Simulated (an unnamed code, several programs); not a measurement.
SrZrO₃ in the cubic perovskite structure, relaxed with PBE in the unnamed code (plane waves, PAW): space group Pm-3m (No. 221), cubic; a = 4.172 Å in the conventional setting, 14.52 Å³ an atom. Around Sr lie 12 O at 2.95 Å; around Zr lie 6 O at 2.09 Å; around O lie 2 Zr at 2.09 Å and 4 Sr at 2.95 Å. The cell was then scaled with its shape and fractional coordinates held. No spin polarisation and no zero-point or thermal motion.

```csv
V (Å³/atom),E (meV/atom)
13.653,27.93
14.089,6.63
14.524,0.00
15.396,22.44
```

Q: Pass a cubic E = c₀ + c₁u + c₂u² + c₃u³, with u = V − 14.415 Å³, through these points.

A: c₀ = 0.40, c₁ = -7.407, c₂ = 34.524, c₃ = -4.1533 (meV and Å³).

Q: Where is the minimum, and what bulk modulus follows?

A: dE/du = 0 at u = +0.109, so V₀ = 14.52 Å³. B = V₀ d²E/dV² = 14.52 × (2c₂ + 6c₃u) = 14.52 × 66.321 = 963 meV/Å³, and 1 meV/Å³ is 0.16022 GPa: 154 GPa. A third-order Birch-Murnaghan fit to all five points gives 14.53 Å³ and 153 GPa.

Q: Predict the energy and the pressure at the withheld volume, 14.960 Å³.

A: With u = +0.545: E ≈ 5.95 meV and P = −dE/dV ≈ -4.25 GPa. The run gives 5.91 meV and, from its stress, -4.23 GPa.

Run times: 5 of the runs behind this (PBE single point; inputs of 5 atoms) needed 1.2 to 1.3 s of wall time each (median 1.2 s), on 2 threads of Arm Neoverse V2. Launch command: `dft run input.yaml --threads 2 --pin off --max-ram 3686MiB --backend cpu --events-out ev --progress --plain --runs-dir out`. The hosts were shared, and the unnamed code was a development build.
